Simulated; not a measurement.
Ga2AsP as one 4-atom ordering (R3m) on the zincblende lattice, relaxed with r2SCAN: 3 runs in a plane-wave code, each a calculation of independent-particle optics. Space group R3m (No. 160), trigonal; conventional cell a = 3.930 Å, c = 19.260 Å, 21.47 Å³ an atom. P is surrounded by 4 Ga at 2.36–2.39 Å; As is surrounded by 4 Ga at 2.42–2.45 Å; Ga is surrounded by 3 P at 2.39 Å and 1 As at 2.45 Å; Ga is surrounded by 1 P at 2.36 Å and 3 As at 2.42 Å. (Calculated; spin-unpolarised; the phase may be known or hypothetical.)

```yaml
crystal:
  lattice:
    - [1.96493, 1.13445, 6.41996]
    - [-1.96493, 1.13445, 6.41996]
    - [0.00000, -2.26890, 6.41996]
  atoms:
    - { symbol: P, position: [0.99995, 0.99995, 0.99995] }
    - { symbol: As, position: [0.50012, 0.50012, 0.50012] }
    - { symbol: Ga, position: [0.62739, 0.62739, 0.62739] }
    - { symbol: Ga, position: [0.12254, 0.12254, 0.12254] }
```

On meshes this coarse, single peaks can be features of the mesh. No local fields, no excitons; the zone sum runs over the cells of the mesh, and ε∞ includes the bands left out of the spectrum. Up to four peaks are listed, those above 15 % of the tallest and inside the complete range; the four can differ from row to row.

```csv
functional,k mesh,broadening (eV),scissors (eV),range (eV),direct gap on the mesh before scissors (eV),ε∞ xx,ε∞ yy,ε∞ zz,complete up to (eV),tallest peaks of mean ε₂ (eV)
PBE,8×8×8,0.1,0.00,0–12,1.00,12.28,12.28,12.25,3.5,2.55
LDA,8×8×8,0.1,0.00,0–12,0.80,13.26,13.26,13.20,3.4,2.40
PBE,8×8×8,0.1,0.90 (to HSE06),0–12,1.00,10.12,10.12,10.11,4.4,3.45
```

The runs are scalar-relativistic, without spin-orbit coupling.

Run times: 3 timed runs behind this (inputs of 4 atoms) needed 3.3 to 3.6 min of wall time each, on 4 threads of Arm Neoverse N1. Launch command: `dft run input.yaml --threads 4 --pin off --max-ram 3686MiB --backend cpu --events-out ev --progress --plain --runs-dir out`. The hosts were shared, so the times are rough. The program was a development build.
